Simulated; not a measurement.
All numbers below come from DFT PBE, scalar-relativistic, plane waves, PAW. All cells share a 420 eV cutoff and Γ-centred k meshes spaced at most about 0.3 Å⁻¹ (about 0.25 or finer for metals, 2π included). No spin polarisation.

Temperature and zero-point effects are left out.

Two relaxed structures of La4TaRh:

A.

```yaml
crystal:
  lattice:
    - [3.65792, -4.26601, 0.00000]
    - [3.65792, 4.26601, 0.00000]
    - [0.00000, 0.00000, 5.86917]
  atoms:
    - { symbol: La, position: [0.32436, 0.67564, 0.00000] }
    - { symbol: La, position: [0.67564, 0.32436, 0.00000] }
    - { symbol: La, position: [0.50000, 0.00000, 0.50000] }
    - { symbol: La, position: [0.00000, 0.50000, 0.50000] }
    - { symbol: Ta, position: [0.00000, 0.00000, 0.00000] }
    - { symbol: Rh, position: [0.50000, 0.50000, 0.50000] }
```

B.

```yaml
crystal:
  lattice:
    - [-5.01428, 5.01428, 2.32545]
    - [5.01428, -5.01428, 2.32545]
    - [5.01428, 5.01428, -2.32545]
  atoms:
    - { symbol: La, position: [0.00000, 0.71579, 0.71579] }
    - { symbol: La, position: [0.00000, 0.28421, 0.28421] }
    - { symbol: La, position: [0.71579, 0.00000, 0.71579] }
    - { symbol: La, position: [0.28421, 0.00000, 0.28421] }
    - { symbol: Ta, position: [0.00000, 0.00000, 0.00000] }
    - { symbol: Rh, position: [0.50000, 0.50000, 0.00000] }
```

Question: Which is lower in energy, and by how much?

Answer: A is lower, by 0.32 eV/atom. A has space group Cmmm (No. 65), 30.5 Å³/atom and no gap on its mesh; B has space group I4/mmm (No. 139), 39.0 Å³/atom and no gap. Counting all near atoms (those within 1.25 times the shortest distance at each site; a plus sign parts nearer from farther groups; a slash parts the counts of unlike sites), A has La 2/4, Ta 2, Rh 4+4 and B has La 1, Ta 2+4, Rh 2. The denser one is the lower, and pressure would at first widen the difference. Even the lower one lies +0.33 eV/atom against the reference forms of the elements (uncorrected), so neither is stable at this level. Both come from invented guesses. The lowest form computed isn't among them: it has space group P6/mmm (No. 191), 25.4 Å³/atom and lies 37 meV/atom below the best shown.

Spin–orbit coupling, which can matter for Ta, is left out. Cells relaxed within their symmetry can be saddle points. Some structure types and database cells were kept out of the candidates from the start, so a known form may be missing.
